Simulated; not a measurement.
## (110) slab of zincblende BAs, 25.3 Å thick as cut, bare faces

PAW, plane waves, no spin–orbit coupling unless named; atoms relaxed with PBEsol, the curve by HSE06. The curve holds the local part of the PAW potentials, so its shape inside matter depends on the files.

```
B As
1.0
     2.38394   -2.38394    0.00000
     0.00000    0.00000    4.76788
   -27.07195  -27.07195    0.00000
B As
16 16
Direct
  0.00083 0.00582 0.69828
  0.00083 0.00595 0.52215
  0.00081 0.00556 0.34610
  0.00079 0.94285 0.17989
  0.00084 0.00506 0.78661
  0.00083 0.00588 0.61019
  0.00083 0.00592 0.43411
  0.00080 0.00383 0.25832
  0.50082 0.44281 0.82039
  0.50083 0.50548 0.65419
  0.50083 0.50596 0.47814
  0.50080 0.50591 0.30200
  0.50083 0.50376 0.74197
  0.50083 0.50589 0.56618
  0.50082 0.50595 0.39009
  0.50080 0.50513 0.21367
  0.00082 0.23458 0.83472
  0.00083 0.25575 0.65424
  0.00083 0.25606 0.47813
  0.00080 0.25609 0.30210
  0.00083 0.25462 0.74256
  0.00083 0.25600 0.56617
  0.00082 0.25607 0.39009
  0.00080 0.25997 0.21389
  0.50084 0.75992 0.78639
  0.50083 0.75601 0.61020
  0.50083 0.75604 0.43411
  0.50080 0.75470 0.25773
  0.50083 0.75601 0.69819
  0.50083 0.75605 0.52216
  0.50081 0.75583 0.34604
  0.50079 0.73462 0.16556
```

Planar mean of the electrostatic potential energy along the normal, from the vacuum level:

| z (Å) | v (eV) |
| --- | --- |
| 0.00 | 0.00 |
| 0.30 | 0.00 |
| 0.75 | 0.00 |
| 1.05 | 0.00 |
| 1.35 | 0.00 |
| 1.65 | 0.00 |
| 2.09 | 0.00 |
| 2.39 | 0.00 |
| 2.69 | 0.00 |
| 2.99 | 0.00 |
| 3.44 | -0.01 |
| 3.74 | -0.02 |
| 4.04 | -0.05 |
| 4.34 | -0.11 |
| 4.79 | -0.40 |
| 5.08 | -0.94 |
| 5.38 | -2.24 |
| 5.68 | -4.51 |
| 6.13 | -5.80 |
| 6.43 | -7.59 |
| 6.73 | -10.38 |
| 7.03 | -10.56 |
| 7.48 | -8.55 |
| 7.78 | -9.74 |
| 8.08 | -10.58 |
| 8.37 | -10.34 |
| 8.82 | -8.25 |
| 9.12 | -7.88 |
| 9.42 | -9.16 |
| 9.72 | -10.39 |
| 10.17 | -10.16 |
| 10.47 | -8.53 |
| 10.77 | -7.76 |
| 11.07 | -9.02 |
| 11.52 | -10.61 |
| 11.81 | -10.21 |
| 12.11 | -8.73 |
| 12.41 | -7.82 |
| 12.86 | -9.64 |
| 13.16 | -10.59 |
| 13.46 | -10.37 |
| 13.91 | -8.19 |
| 14.21 | -7.96 |
| 14.51 | -9.44 |
| 14.81 | -10.54 |
| 15.25 | -9.97 |
| 15.55 | -8.38 |
| 15.85 | -7.88 |
| 16.15 | -9.21 |
| 16.60 | -10.65 |
| 16.90 | -10.14 |
| 17.20 | -8.59 |
| 17.50 | -7.83 |
| 17.95 | -9.79 |
| 18.25 | -10.63 |
| 18.54 | -10.28 |
| 18.84 | -8.81 |
| 19.29 | -8.05 |
| 19.59 | -9.59 |
| 19.89 | -10.59 |
| 20.19 | -10.39 |
| 20.64 | -8.24 |
| 20.94 | -7.94 |
| 21.24 | -9.38 |
| 21.54 | -10.53 |
| 21.98 | -10.02 |
| 22.28 | -8.43 |
| 22.58 | -7.86 |
| 22.88 | -9.15 |
| 23.33 | -10.64 |
| 23.63 | -10.17 |
| 23.93 | -8.64 |
| 24.23 | -7.81 |
| 24.68 | -9.74 |
| 24.98 | -10.62 |
| 25.27 | -10.30 |
| 25.72 | -8.13 |
| 26.02 | -8.01 |
| 26.32 | -9.50 |
| 26.62 | -10.54 |
| 27.07 | -9.88 |
| 27.37 | -8.24 |
| 27.67 | -7.85 |
| 27.97 | -9.37 |
| 28.42 | -10.61 |
| 28.71 | -9.94 |
| 29.01 | -8.42 |
| 29.31 | -7.83 |
| 29.76 | -9.76 |
| 30.06 | -10.59 |
| 30.36 | -10.33 |
| 30.66 | -9.07 |
| 31.11 | -9.47 |
| 31.41 | -10.94 |
| 31.71 | -9.21 |
| 32.00 | -6.47 |
| 32.45 | -5.26 |
| 32.75 | -3.48 |
| 33.05 | -1.47 |
| 33.35 | -0.63 |
| 33.80 | -0.18 |
| 34.10 | -0.08 |
| 34.40 | -0.03 |
| 34.70 | -0.01 |
| 35.14 | 0.00 |
| 35.44 | 0.00 |
| 35.74 | 0.00 |
| 36.04 | 0.00 |
| 36.49 | 0.00 |
| 36.79 | 0.00 |
| 37.09 | 0.00 |
| 37.39 | 0.00 |
| 37.84 | 0.00 |
| 38.14 | 0.00 |

How far below the vacuum level do the top filled and the lowest empty level lie, by each functional?

PBEsol: 5.05 and 4.87 eV (gap 0.18 eV, a 6×4×1 mesh); HSE06: 5.46 and 4.52 eV (gap 0.94 eV, a 4×3×1 mesh). Either level can be a surface state and not a band edge of the crystal.

Wall-clock times: PBEsol single point (2 atoms), 0.8 s on 7 threads; PBEsol relaxation (32 atoms), 13 s on one NVIDIA GB300 GPU, with 8 threads; HSE06 single point (2 runs, 2 to 32 atoms), 37 s to 6 min each on 7 to 8 threads, plus one NVIDIA GB300 GPU for one of the runs. They ran on 7 to 8 threads of Arm Neoverse V2 (where recorded), plus one NVIDIA GB300 GPU for 2 of the runs. This isn't a like-for-like benchmark. Some hosts were shared, so the times are rough. The program was a development build.
